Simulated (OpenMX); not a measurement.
The system is MoP.

```
Mo P
1.0
     3.51880    0.00000    0.00000
     0.00000    3.51880    0.00000
     0.00000    0.00000    2.54139
Mo P
1 1
Direct
  0.50000 0.50000 0.50000
  0.00000 0.00000 0.50000
```

The cell was built by a generator and needn't be a form met in nature.

Base run:

| Item | Value |
| --- | --- |
| Program | OpenMX 3.8.5 |
| Functional | PBE |
| Dispersion | D4 |
| Potentials or basis | OpenMX 2013 PBE set, Mo7.0-s3p2d2, P7.0-s2p2d1f1, grid cutoff 400 Ry |
| k mesh | 7 × 7 × 7 |
| Occupations | fermi-dirac, width 0.05 eV |
| Spin | no spin polarisation |

Its results: band gap on the k mesh none (metal or under the smearing width); pressure -2.0 GPa.

Question: The run is repeated on the same cell with these changes: dispersion from D4 to D3. What comes out?

Answer: Band gap on the k mesh none (metal or under the smearing width); pressure -0.3 GPa.

Caveats: the basis of atomic orbitals isn't converged, which shifts pressures, moduli and gaps; pairwise dispersion overbinds metals, which lowers pressure and volume.

Wall-clock times with 2 atoms in the input: PBE+D3 single point, 3.1 min; PBE+D4 single point, 3.2 min. They ran on one thread of Intel Xeon 6975P-C (Granite Rapids). The times give a sense of scale, and aren't a controlled comparison. The hosts were shared, so the times are rough.
